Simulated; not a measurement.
# Au/Be2C/Cd: conductance against the thickness of the layer

How fast does the current through Au/Be2C/Cd fall with each added layer? The lower electrode is Au fcc(111), the upper one Cd hcp(0001); the barrier is Be2C fluorite(111) (whole trilayers). In the first transport cell, after relaxation, the nearest pair of electrode and barrier is Au–Be at 2.50 Å, along the normal, at the lower face and Cd–Be at 3.41 Å, at a slant, too long for a bond, at the upper one. A gap without bonds adds to the barrier. All share a net of side 2.942 Å, which strains the lower electrode by +0.0 %, the upper one by -2.9 % and the barrier by -3.9 %, against typed lattice constants near PBE's. The first steps treat the bulk electrodes alone.

Main program and level: unnamed code; PBE DFT, plane waves, PAW files, in the first sound run; inputs show where later runs differ.

### 1. Starting point

It takes space group Fm-3m (No. 225, cubic). The conventional cell has a = 4.160 Å, b = 4.160 Å, c = 4.160 Å, α = 90.00°, β = 90.00°, γ = 90.00°. Nearest to Au lie 12 Au at 2.94 Å.

### 2. The strained electrode, 3 atoms, electrode Au fcc(111)

The electrode is held to the junction's net and relaxed along the normal; its spacing is used for the ideal lead layers.

Input file input.yaml:

```yaml
crystal:
  lattice:
    - [2.942, 0.0, 0.0]
    - [-1.471, 2.5478467379, 0.0]
    - [0.0, 0.0, 7.2045841348]
  atoms:
    - { symbol: Au, position: [0.0, 0.0, 0.0] }
    - { symbol: Au, position: [0.3333333333, 0.6666666667, 0.3333333333] }
    - { symbol: Au, position: [0.6666666667, 0.3333333333, 0.6666666667] }
kpoints:
  mp_grid: { grid: [18, 18, 4] }
scf:
  occupations: { method: fermi_dirac, width: 0.1 }
  max_iter: 150
hamiltonian:
  xc: pbe
relax:
  f_tol: 0.01
  max_steps: 40
  cell: { fix: [a, b, angles] }
```

Run with:

```console
$ dft run input.yaml --threads 4 --pin off --max-ram 10240MiB --backend cpu --events-out ev --progress --plain --runs-dir out
```

Numbers of over 12 decimals in the logs are rounded to 6 here.

Log:

```text
Engine: dft, aarch64-unknown-linux-gnu
Pseudopotentials: kind: paw
Pseudopotential: Au, paw, valence charge 19, recommended cutoff 420 eV (normal), Au.paw
Functional definition: PBE
  parameter kappa = 0.804
  parameter beta = 0.066725
  exchange = pbe_x(kappa = kappa, mu = beta*pi^2/3)
  correlation = pbe_c(beta = beta)
Crystal: 3 atoms, lattice volume = 54.004 Å³
Basis set: ecut = 420 eV, 1033 PW (Γ), exchange–correlation on 40×40×100 points (8 copies of the dense FFT grid, shifted against one another)
Bands: 35, of which v1, the nominal top of the filled ones, is band 29 counted from 1 (28 counted from 0)
Symmetry: 36 space group operations
Space group: R-3m (ITA 166), of the structure as read, at distance tolerance 3.8e-5 Å
k-points: 138 of 1296
Non-local potential: Au, projectors of the file, l = 0: 3, l = 1: 2, l = 2: 2, l = 3: 1
PAW form: soft (Blöchl's): semilocal exchange-correlation on the pseudo side does not see the compensation charge
PAW one-centre angular grid: Au, 590 points (default); XC on 64 Gauss nodes
Initial density: superposition of atomic densities (neutral atoms: chi_scale 0, normalization atom), corrected by the library's trained network
Initial wavefunctions: pseudopotential atomic-orbital guess
Functional: x = pbe(κ = 0.804, μ = 0.219515), c = pbe(β = 0.066725)
SCF iter   1: F=—  HF=-39447.993612 eV  |F-HF|=—  |Δ(HF+E_count)|=         —  Δρ=1.45e-3  dr2=1.81e-4  ethr=1.77e-3  ⟨swp⟩=5.6  Hψ=16505  notcnv=0  defer=34
preconditioner: auto → Kerker (q_TF=auto, 2.753 Å⁻¹)  [metal: Δε(μ)=0.048 eV  Ē_g=10.942 eV  σ=0.100 eV  W_gap=0.12  n_scr=24 (ndim 8)  ℏωp=29.0 eV  f_vac=0.000  D(μ)=0.92/eV (n_scr^D=4)]
SCF iter   2: F=—  HF=-39447.995765 eV  |F-HF|=—  |Δ(HF+E_count)|=   2.15e-3  Δρ=8.27e-4  dr2=6.96e-5  ethr=3.18e-7  ⟨swp⟩=3.0  Hψ=11294  notcnv=0  defer=41
SCF iter   3: F=—  HF=-39447.996017 eV  |F-HF|=—  |Δ(HF+E_count)|=   2.52e-4  Δρ=6.64e-5  dr2=1.60e-6  ethr=1.22e-7  ⟨swp⟩=2.0  Hψ=6985  notcnv=0  defer=41
SCF iter   4: F=—  HF=-39447.996017 eV  |F-HF|=—  |Δ(HF+E_count)|=   2.50e-7  Δρ=2.92e-5  dr2=3.46e-7  ethr=2.80e-9  ⟨swp⟩=2.0  Hψ=7007  notcnv=0  defer=41
iter 5 did not close the SCF: its close was put off for the readings that it lacked (scf_convergence_deferred on its scf_iter line)
SCF iter   5: F=-39447.996017 eV  HF=-39447.996017 eV  |F-HF|=5.33e-9  |Δ(HF+E_count)|=   1.21e-7  Δρ=7.01e-6  dr2=2.07e-8  ethr=6.07e-10  ⟨swp⟩=1.0  Hψ=4683  notcnv=0  defer=41
SCF iter   6: F=-39447.996017 eV  HF=-39447.996017 eV  |F-HF|=4.80e-10  |Δ(HF+E_count)|=   6.16e-9  Δρ=1.08e-6  dr2=2.24e-10  ethr=3.63e-11  ⟨swp⟩=2.0  Hψ=13858  notcnv=0
SCF 1 converged in 6 iterations: F = -39447.996017 eV  dr2 = 2.24e-10
  greatest PAW one-centre occupation: 1.000 electrons in one spin orbital (limit 2), on the Au atom at site 2 (counted from 0), in its partial waves of l = 0
relax step   1: F+E_penalty+E_count = -39447.99601729 eV  Δ(F+E_penalty+E_count) = +0.000e0 eV  max|allowed force component| = 2.485e-27 eV/Å  Δτ_max = 0.0000 Å  P = -0.194 GPa  Ω = 54.004 Å³  fix = [a, b, alpha, beta, gamma]  reactions: a -0.085, b -0.085 GPa  (6 SCF iters, dr2 threshold 1.00e-7 eV, accepted)
Crystal: 3 atoms, lattice volume = 53.800 Å³
Basis set: ecut = 420 eV, 1031 PW (Γ), exchange–correlation on 40×40×100 points (8 copies of the dense FFT grid, shifted against one another)
Initial density: handed on by an earlier stage of this run
Initial wavefunctions: those handed on with the density
iter 1 solved again at ethr=2.53e-7 eV; its pass at ethr=3.10e-3 eV (dr2=1.44e-4 eV) is discarded
SCF iter   1: F=—  HF=-39447.996197 eV  |F-HF|=—  |Δ(HF+E_count)|=         —  Δρ=3.74e-4  dr2=5.05e-5  ethr=2.53e-7  ⟨swp⟩=2.6  Hψ=21127  notcnv=0
preconditioner: auto → Kerker (q_TF=auto, 2.755 Å⁻¹)  [metal: Δε(μ)=0.040 eV  Ē_g=10.968 eV  σ=0.100 eV  W_gap=0.10  n_scr=24 (ndim 8)  ℏωp=29.1 eV  f_vac=0.000  D(μ)=0.91/eV (n_scr^D=2)]
SCF iter   2: F=—  HF=-39447.996187 eV  |F-HF|=—  |Δ(HF+E_count)|=   9.47e-6  Δρ=2.06e-4  dr2=1.32e-5  ethr=8.86e-8  ⟨swp⟩=1.9  Hψ=6602  notcnv=0
SCF iter   3: F=—  HF=-39447.996185 eV  |F-HF|=—  |Δ(HF+E_count)|=   2.19e-6  Δρ=3.36e-5  dr2=3.40e-7  ethr=2.32e-8  ⟨swp⟩=2.5  Hψ=6965  notcnv=0
SCF iter   4: F=-39447.996185 eV  HF=-39447.996185 eV  |F-HF|=8.70e-9  |Δ(HF+E_count)|=   1.25e-7  Δρ=7.87e-6  dr2=1.65e-8  ethr=5.26e-10  ⟨swp⟩=3.7  Hψ=14297  notcnv=0
SCF 2 converged in 4 iterations: F = -39447.996185 eV  dr2 = 1.65e-8
relax step   2: F+E_penalty+E_count = -39447.99618514 eV  Δ(F+E_penalty+E_count) = -1.678e-4 eV  max|allowed force component| = 1.055e-26 eV/Å  Δτ_max = 0.0000 Å  P = +0.338 GPa  Ω = 53.800 Å³  energy of the carried Pulay correction = +6.776e-5 eV  fix = [a, b, alpha, beta, gamma]  reactions: a +0.377, b +0.377 GPa  (4 SCF iters, dr2 threshold 3.00e-7 eV, accepted)
Crystal: 3 atoms, lattice volume = 53.879 Å³
iter 1 solved again at ethr=3.67e-8 eV; its pass at ethr=3.10e-3 eV (dr2=2.09e-5 eV) is discarded
SCF iter   1: F=—  HF=-39447.996223 eV  |F-HF|=—  |Δ(HF+E_count)|=         —  Δρ=1.46e-4  dr2=7.58e-6  ethr=3.67e-8  ⟨swp⟩=2.6  Hψ=20689  notcnv=0
preconditioner: auto → Kerker (q_TF=auto, 2.754 Å⁻¹)  [metal: Δε(μ)=0.027 eV  Ē_g=10.958 eV  σ=0.100 eV  W_gap=0.07  n_scr=24 (ndim 8)  ℏωp=29.1 eV  f_vac=0.000  D(μ)=0.91/eV (n_scr^D=2)]
SCF iter   2: F=—  HF=-39447.996222 eV  |F-HF|=—  |Δ(HF+E_count)|=   1.31e-6  Δρ=7.96e-5  dr2=1.94e-6  ethr=1.33e-8  ⟨swp⟩=1.9  Hψ=6652  notcnv=0
SCF iter   3: F=-39447.996222 eV  HF=-39447.996222 eV  |F-HF|=1.21e-8  |Δ(HF+E_count)|=   3.65e-7  Δρ=1.26e-5  dr2=4.41e-8  ethr=2.96e-10  ⟨swp⟩=2.7  Hψ=17526  notcnv=0
SCF 3 converged in 3 iterations: F = -39447.996222 eV  dr2 = 4.41e-8
relax step   3: F+E_penalty+E_count = -39447.99622168 eV  Δ(F+E_penalty+E_count) = -3.654e-5 eV  max|allowed force component| = 1.416e-26 eV/Å  Δτ_max = 0.0000 Å  P = +0.130 GPa  Ω = 53.879 Å³  energy of the carried Pulay correction = +4.155e-5 eV  fix = [a, b, alpha, beta, gamma]  reactions: a +0.197, b +0.197 GPa  (3 SCF iters, dr2 threshold 1.69e-7 eV, accepted)
Initial wavefunctions: pseudopotential atomic-orbital guess (no wavefunctions were taken with the density)
iter 1 solved again at ethr=8.71e-10 eV; its pass at ethr=3.10e-3 eV (dr2=4.97e-7 eV) is discarded
SCF iter   1: F=—  HF=-39447.996180 eV  |F-HF|=—  |Δ(HF+E_count)|=         —  Δρ=1.46e-5  dr2=4.49e-8  ethr=8.71e-10  ⟨swp⟩=4.1  Hψ=33170  notcnv=0
preconditioner: auto → Kerker (q_TF=auto, 2.754 Å⁻¹)  [metal: Δε(μ)=0.028 eV  Ē_g=10.957 eV  σ=0.100 eV  W_gap=0.07  n_scr=24 (ndim 8)  ℏωp=29.1 eV  f_vac=0.000  D(μ)=0.91/eV (n_scr^D=2)]
SCF iter   2: F=—  HF=-39447.996180 eV  |F-HF|=—  |Δ(HF+E_count)|=   5.09e-7  Δρ=9.11e-6  dr2=1.74e-8  ethr=7.88e-11  ⟨swp⟩=1.0  Hψ=4830  notcnv=0
SCF iter   3: F=—  HF=-39447.996180 eV  |F-HF|=—  |Δ(HF+E_count)|=   1.10e-8  Δρ=8.58e-7  dr2=3.20e-10  ethr=3.05e-11  ⟨swp⟩=2.5  Hψ=8609  notcnv=0
SCF iter   4: F=—  HF=-39447.996180 eV  |F-HF|=—  |Δ(HF+E_count)|=  1.46e-10  Δρ=3.82e-7  dr2=5.29e-11  ethr=1.00e-12  ⟨swp⟩=5.0  Hψ=19595  notcnv=0
SCF iter   5: F=-39447.996180 eV  HF=-39447.996180 eV  |F-HF|=7.28e-12  |Δ(HF+E_count)|=  2.91e-11  Δρ=6.62e-8  dr2=2.05e-12  ethr=1.00e-12  ⟨swp⟩=5.0  Hψ=19502  notcnv=0
SCF 4 converged in 5 iterations: F = -39447.996180 eV  dr2 = 2.05e-12
relax step   4: F+E_penalty+E_count = -39447.99617970 eV  Δ(F+E_penalty+E_count) = +4.199e-5 eV  max|allowed force component| = 3.736e-27 eV/Å  Δτ_max = 0.0000 Å  P = +0.131 GPa  Ω = 53.879 Å³  fix = [a, b, alpha, beta, gamma]  reactions: a +0.197, b +0.197 GPa  stress off target by 2.75e-3 GPa on what of the cell is left free  SCF on the basis re-selected at this cell (its energy is not comparable with the rows above)  (5 SCF iters)
basis re-selected at this cell: Δ(F+E_penalty+E_count) = +4.199e-5 eV, ΔP = +0.000 GPa vs the last step (what re-selecting the basis moved, of the pressure what is left beyond the Pulay correction that the steps carried, after the strain that the cell walked since its last selection, with what the two solves' SCF thresholds leave and, on support functions, any second-order correction that the steps lacked; it is no m [...]
SCF converged after 5 iterations
Free energy (F): -39447.996180 eV
Harris-Foulkes:  -39447.996180 eV  (|F-HF|=7.28e-12)
Internal energy: -39447.966508 eV  (E = F + TS)
E sigma→0 (E₀):  -39447.981344 eV
Entropy (-TS):   -0.029672 eV (-9.891 meV/atom)
Fermi energy:    19.230286 eV
--- Per-component energies (eV) ---
  E_band       = -688.219811
  E_kinetic    = 1812.360778
  E_local      = -5346.113218  (includes V_loc(G=0)·N_el)
  E_nonlocal   = 223.129565
  E_hartree    = 2265.749701
  E_xc         = -683.000000
  E_vxc        = -824.297410  (∫ρ·V_xc dr)
  E_paw        = -29120.256112  (= ΣΔE_a)
  E_vpaw       = -1084.803135  (= ΣTr[D̂ρ^β])
  E_aug_tail   = 0.004160  (compensation charges beyond the density's cutoff)
  E_ewald      = -8599.841382
  E_smearing   = -0.029672  (= −TS)
  E_closure    = -0.000000  (closes the sum)
  Σ components = -39447.996180   (vs F -39447.996180, Δ=0.00e0)
--- Forces (eV/Å), atoms counted from 1 ---
  atom   1  Au     0.00000000    -0.00000000     0.00000000
  atom   2  Au     0.00000000     0.00000000     0.00000000
  atom   3  Au     0.00000000     0.00000000    -0.00000000
  max |Σ_I F_I| component: 5.60e-27 eV/Å
--- Stress (GPa, compression-positive) ---
        0.197279      -0.000000       0.000000
        0.000000       0.197279       0.000000
        0.000000       0.000000      -0.002751
  P = ⅓ Tr σ = 0.1306 GPa (1.306 kbar)
--- Relaxed structure (3 steps of the walk, 3 accepted, 1 SCFs on fresh bases) ---
  F+E_penalty+E_count = -39447.99617970 eV   max|allowed force component| = 3.736e-27 eV/Å   (the final SCF, on the basis selected at the relaxed cell)
  cell:  # Å, volume = 53.8789 Å³
    - [2.942000, 0, 0]
    - [-1.471000, 2.547847, 0]
    - [0, 0, 7.187906]
  atoms:
    - { symbol: Au, position: [0, 0, 0] }
    - { symbol: Au, position: [0.333333, 0.666667, 0.333333] }
    - { symbol: Au, position: [0.666667, 0.333333, 0.666667] }
```

It took 9.3 s on 4 threads of Arm Neoverse V1, shared host; peak memory 0.48 GiB; 36 s of CPU time.

The steps of the relaxation:

```
step  energy less that of the first step (eV)  largest force component (eV/Å)  pressure (GPa)  volume (Å³)
   1                                   0.0000                          0.0000           -0.19        54.00
   2                                  -0.0002                          0.0000            0.34        53.80
   3                                  -0.0002                          0.0000            0.13        53.88
  4*                                  -0.0002                          0.0000            0.13        53.88
```

Relaxation steps marked * repeat the geometry before them on a plane-wave basis chosen anew for their cell, so energy and pressure can jump there.

The run keeps the 36 symmetry operations that it works with, so distortions that break them were not tested.

```
     cell as run  before  after  change
           a (Å)   2.942  2.942  -0.0 %
           b (Å)   2.942  2.942  -0.0 %
           c (Å)   7.205  7.188  -0.2 %
volume (Å³/atom)   18.00  17.96  -0.2 %
```

The relaxed structure:

```xyz
3
Lattice="2.9420 0.0000 0.0000 -1.4710 2.5478 0.0000 0.0000 0.0000 7.1879" Properties=species:S:1:pos:R:3 pbc="T T T"
Au    0.0000    0.0000    0.0000
Au    0.0000    1.6986    2.3960
Au    1.4710    0.8493    4.7919
```

Numbers from this step:

```yaml
free_energy: -39447.9962 eV
fermi_energy: 19.23 eV
pressure: 0.1306 GPa
```

The cell shrank by 0.2 % in volume.

### 3. Layer spacing of the electrode, 2 atoms, electrode Cd hcp(0001)

System of this step: Cd. It takes space group P6_3/mmc (No. 194, hexagonal). Conventional cell: a = 2.942 Å, b = 2.942 Å, c = 5.816 Å, α = 90.00°, β = 90.00°, γ = 120.00°. Nearest to Cd lie 6 Cd at 2.94 Å.

The electrode is held to the junction's net and relaxed along the normal; its spacing is used for the ideal lead layers.

input.yaml, the sections that differ from step 2:

```yaml
crystal:
  lattice:
    - [2.942, 0.0, 0.0]
    - [-1.471, 2.5478467379, 0.0]
    - [0.0, 0.0, 5.8158811881]
  atoms:
    - { symbol: Cd, position: [0.0, 0.0, 0.0] }
    - { symbol: Cd, position: [0.3333333333, 0.6666666667, 0.5] }
kpoints:
  mp_grid: { grid: [18, 18, 5] }
# scf, hamiltonian, relax: as in step 2
```

Log:

```text
[...]
Crystal: 2 atoms, lattice volume = 43.594 Å³
Basis set: ecut = 420 eV, 835 PW (Γ), exchange–correlation on 40×40×80 points (8 copies of the dense FFT grid, shifted against one another)
Bands: 24, of which v1, the nominal top of the filled ones, is band 20 counted from 1 (19 counted from 0)
Symmetry: 24 space group operations
[...]
k-points: 111 of 1620
[...]
SCF iter   1: F=—  HF=-16508.887859 eV  |F-HF|=—  |Δ(HF+E_count)|=         —  Δρ=9.36e-4  dr2=4.40e-4  ethr=1.77e-3  ⟨swp⟩=5.6  Hψ=10216  notcnv=0
[...]
SCF iter   6: F=-16508.888369 eV  HF=-16508.888369 eV  |F-HF|=1.49e-10  |Δ(HF+E_count)|=   1.31e-8  Δρ=1.40e-6  dr2=6.91e-10  ethr=3.37e-11  ⟨swp⟩=1.8  Hψ=7336  notcnv=0
SCF 1 converged in 6 iterations: F = -16508.888369 eV  dr2 = 6.91e-10
[...]
relax step   1: F+E_penalty+E_count = -16508.88836881 eV  Δ(F+E_penalty+E_count) = +0.000e0 eV  max|allowed force component| = 0.000e0 eV/Å  Δτ_max = 0.0000 Å  P = +3.255 GPa  Ω = 43.594 Å³  fix = [a, b, alpha, beta, gamma]  reactions: a +4.061, b +4.061 GPa  (6 SCF iters, dr2 threshold 1.00e-7 eV, accepted)
Crystal: 2 atoms, lattice volume = 44.481 Å³
Basis set: ecut = 420 eV, 859 PW (Γ), exchange–correlation on 40×40×80 points (8 copies of the dense FFT grid, shifted against one another)
[...]
SCF iter   5: F=-16508.894402 eV  HF=-16508.894402 eV  |F-HF|=2.43e-9  |Δ(HF+E_count)|=   5.58e-8  Δρ=9.68e-6  dr2=3.36e-8  ethr=5.00e-10  ⟨swp⟩=4.0  Hψ=8808  notcnv=0
SCF 2 converged in 5 iterations: F = -16508.894402 eV  dr2 = 3.36e-8
relax step   2: F+E_penalty+E_count = -16508.89440245 eV  Δ(F+E_penalty+E_count) = -6.034e-3 eV  max|allowed force component| = 4.626e-18 eV/Å  Δτ_max = 0.0000 Å  P = +2.499 GPa  Ω = 44.481 Å³  energy of the carried Pulay correction = -3.507e-4 eV  fix = [a, b, alpha, beta, gamma]  reactions: a +3.399, b +3.399 GPa  (5 SCF iters, dr2 threshold 2.00e-7 eV, accepted)
Crystal: 2 atoms, lattice volume = 45.138 Å³
Basis set: ecut = 420 eV, 861 PW (Γ), exchange–correlation on 40×40×80 points (8 copies of the dense FFT grid, shifted against one another)
[...]
SCF iter   5: F=-16508.895719 eV  HF=-16508.895719 eV  |F-HF|=1.22e-9  |Δ(HF+E_count)|=   1.83e-8  Δρ=6.55e-6  dr2=1.68e-8  ethr=5.00e-10  ⟨swp⟩=3.9  Hψ=8087  notcnv=0
SCF 3 converged in 5 iterations: F = -16508.895719 eV  dr2 = 1.68e-8
relax step   3: F+E_penalty+E_count = -16508.89571938 eV  Δ(F+E_penalty+E_count) = -1.317e-3 eV  max|allowed force component| = 5.551e-17 eV/Å  Δτ_max = 0.0000 Å  P = +2.005 GPa  Ω = 45.138 Å³  energy of the carried Pulay correction = -6.036e-4 eV  fix = [a, b, alpha, beta, gamma]  reactions: a +2.973, b +2.973 GPa  (5 SCF iters, dr2 threshold 2.00e-7 eV, accepted)
[...]
relax step   4: F+E_penalty+E_count = -16508.89570765 eV  Δ(F+E_penalty+E_count) = +1.173e-5 eV  max|allowed force component| = 1.342e-16 eV/Å  Δτ_max = 0.0000 Å  P = +1.955 GPa  Ω = 45.210 Å³  energy of the carried Pulay correction = -6.308e-4 eV  fix = [a, b, alpha, beta, gamma]  reactions: a +2.932, b +2.932 GPa  (4 SCF iters, dr2 threshold 1.18e-8 eV, accepted)
Basis set: ecut = 420 eV, 861 PW (Γ), exchange–correlation on 40×40×90 points (8 copies of the dense FFT grid, shifted against one another)
[...]
SCF iter   6: F=-16508.896281 eV  HF=-16508.896281 eV  |F-HF|=3.64e-12  |Δ(HF+E_count)|=  3.64e-12  Δρ=7.01e-8  dr2=3.11e-12  ethr=1.00e-12  ⟨swp⟩=4.9  Hψ=9117  notcnv=0
SCF 5 converged in 6 iterations: F = -16508.896281 eV  dr2 = 3.11e-12
relax step   5: F+E_penalty+E_count = -16508.89628058 eV  Δ(F+E_penalty+E_count) = -5.729e-4 eV  max|allowed force component| = 1.665e-16 eV/Å  Δτ_max = 0.0000 Å  P = +1.947 GPa  Ω = 45.210 Å³  fix = [a, b, alpha, beta, gamma]  reactions: a +2.927, b +2.927 GPa  stress off target by 1.29e-2 GPa on what of the cell is left free  SCF on the basis re-selected at this cell (its energy is not comparable with the rows above)  (6 SCF iters)
basis re-selected at this cell: Δ(F+E_penalty+E_count) = -5.729e-4 eV, ΔP = -0.007 GPa vs the last step (what re-selecting the basis moved, of the pressure what is left beyond the Pulay correction that the steps carried, after the strain that the cell walked since its last selection, with what the two solves' SCF thresholds leave and, on support functions, any second-order correction that the steps lacked; it is no measure of the basis error at this ecutwfc). The dense FFT grid was sized anew with the basis: this SCF ran on 20×20×45 points, the steps before it on 20×20×40, so part of this shift can come from that change (see relax.cell in the input reference). [rest of the remark cut]
SCF converged after 6 iterations
Free energy (F): -16508.896281 eV
[...]
Internal energy: -16508.879692 eV  (E = F + TS)
E sigma→0 (E₀):  -16508.887986 eV
Entropy (-TS):   -0.016588 eV (-8.294 meV/atom)
Fermi energy:    13.744868 eV
[...]
--- Stress (GPa, compression-positive) ---
        2.927205       0.000000       0.000000
        0.000000       2.927205       0.000000
        0.000000       0.000000      -0.012856
  P = ⅓ Tr σ = 1.9472 GPa (19.472 kbar)
--- Relaxed structure (4 steps of the walk, 4 accepted, 1 SCFs on fresh bases) ---
[...]
cell:  # Å, volume = 45.2100 Å³
    - [2.942000, 0, 0.0]
    - [-1.471000, 2.547847, 0.0]
    - [0.0, 0.0, 6.031406]
  atoms:
    - { symbol: Cd, position: [9.251858539620035e-18, -5.08852219630634e-17, 0.0] }
    - { symbol: Cd, position: [0.333333, 0.666667, 0.5] }
```

It took 6 s on 4 threads; peak memory 0.4 GiB; 23 s of CPU time.

The steps of the relaxation:

```
step  energy less that of the first step (eV)  largest force component (eV/Å)  pressure (GPa)  volume (Å³)
   1                                   0.0000                          0.0000            3.25        43.59
   2                                  -0.0060                          0.0000            2.50        44.48
   3                                  -0.0073                          0.0000            2.01        45.14
   4                                  -0.0073                          0.0000            1.95        45.21
  5*                                  -0.0079                          0.0000            1.95        45.21
```

Relaxation steps marked * repeat the geometry before them on a plane-wave basis chosen anew for their cell, so energy and pressure can jump there.

The run keeps the 24 symmetry operations that it works with, so distortions that break them were not tested.

| conventional cell, symmetrised | before | after | change |
| --- | --- | --- | --- |
| a (Å) | 2.942 | 2.942 | -0.0 % |
| b (Å) | 2.942 | 2.942 | -0.0 % |
| c (Å) | 5.816 | 6.031 | +3.7 % |
| volume (Å³/atom) | 21.80 | 22.61 | +3.7 % |

Final coordinates:

```cif
data_structure
_symmetry_space_group_name_H-M 'P 1'
_symmetry_Int_Tables_number 1
_cell_length_a 2.9420
_cell_length_b 2.9420
_cell_length_c 6.0314
_cell_angle_alpha 90.000
_cell_angle_beta 90.000
_cell_angle_gamma 120.000
_cell_volume 45.21
loop_
_atom_site_label
_atom_site_type_symbol
_atom_site_fract_x
_atom_site_fract_y
_atom_site_fract_z
_atom_site_occupancy
Cd1 Cd 0.00000 0.00000 0.00000 1
Cd2 Cd 0.33333 0.66667 0.50000 1
```

Numbers from this step:

* free energy: -16508.8963 eV
* Fermi energy: 13.74 eV
* pressure: 1.947 GPa

The cell grew by 3.7 % in volume.

[end of part 1 of 6]

[Logs are printed without paths, hosts, clocks, repeated set-up lines and the standing remarks that a program may print on its own settings, such as how far it seeks lower states.]

[Hosts, paths, dates, database ids (printed as entryN), source tags and the programs' standing remarks are cut or masked in the printed files.]
